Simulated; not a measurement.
Method: DFT PBE, scalar-relativistic, plane waves, PAW. Cutoff 420 eV, Γ-centred meshes of about 0.25 Å⁻¹ or finer for metals and 0.3 Å⁻¹ for insulators (2π included), Gaussian smearing. No spin polarisation.

All energies are static (0 K, no zero-point motion).

Two relaxed structures of Ta3Bi2I3:

A. Space group P4mm (No. 99), tetragonal, a = 4.729 Å, c = 11.957 Å. Ta on a site of symmetry 2mm has 2 Ta at 2.80 Å, 1 Bi at 2.93 Å, 1 I at 3.01 Å and 4 Ta at 3.34 Å; Ta on a site of symmetry 4mm is surrounded by 4 I at 2.80 Å, 4 Ta at 2.80 Å and 1 I at 4.57 Å; Bi is surrounded by 1 Ta at 2.93 Å, 4 Bi at 3.34 Å and 2 I at 3.78 Å; around I on a site of symmetry 4mm lie 4 Bi at 3.78 Å, 4 I at 3.88 Å, 1 Ta at 4.57 Å and 4 I at 4.73 Å; I on a site of symmetry 2mm has 2 Ta at 2.80 Å, 1 Ta at 3.01 Å, 4 I at 3.34 Å and 2 I at 3.88 Å.

B. Space group P4mm (No. 99), tetragonal, a = 5.147 Å, c = 9.824 Å. Ta on a site of symmetry 2mm has 2 I at 2.77 Å, 1 I at 2.94 Å, 1 Bi at 3.02 Å, 2 Ta at 3.08 Å and 4 Ta at 3.64 Å; around Ta on a site of symmetry 4mm lie 1 I at 2.72 Å, 4 Bi at 2.90 Å and 4 Ta at 3.08 Å; Bi is surrounded by 3 Ta at 2.90–3.02 Å, 4 Bi at 3.64 Å and 1 I at 3.86 Å; I on a site of symmetry 2mm has 1 Ta at 2.94 Å, 2 I at 3.20 Å, 4 I at 3.64 Å and 1 Bi at 3.86 Å; I on a site of symmetry 4mm is surrounded by 5 Ta at 2.72–2.77 Å and 4 I at 3.20 Å.

Question: Which form is favoured at zero pressure, and by what margin per atom?

Answer: A is lower, by 59 meV/atom. A has space group P4mm (No. 99), 33.4 Å³/atom and no gap on its mesh; B has space group P4mm (No. 99), 32.5 Å³/atom and no gap. Counting I atoms around Bi and Ta (those within 1.25 times the shortest such distance or 1.15 times the sum of covalent radii; a plus sign parts nearer from farther groups; the shortest distance is added where it is long for a bond; a slash parts the counts of unlike sites), A has Ta 1/4, Bi 2 from 3.8 Å and B has Ta 1/3, Bi 1+2 from 3.9 Å. Even the lower one lies +0.57 eV/atom against the reference forms of the elements (uncorrected), so neither is stable at this level. Both come from trial cells of a structure search.

No dispersion correction is applied, so the spacing and binding between layers, chains or molecules are poorly described (P4mm at 33.4 Å³/atom), and this can change margins and order among such cells. These runs have no spin–orbit coupling, which can matter for Bi, I and Ta. Cells relaxed within their symmetry can be saddle points.

Cost: of two of the runs behind this (PBE cell relaxation; inputs of 8 atoms), the shorter took 5.5 min of wall time and the longer 8.1 min, on one thread of Intel Xeon Platinum 8259CL (Skylake/Cascade Lake). Launch command: `dft run input.yaml --threads 1 --pin off --max-ram 2560MiB --backend cpu --events-out ev --progress --plain --runs-dir out`. The hosts were shared with other jobs. The program was a development build.
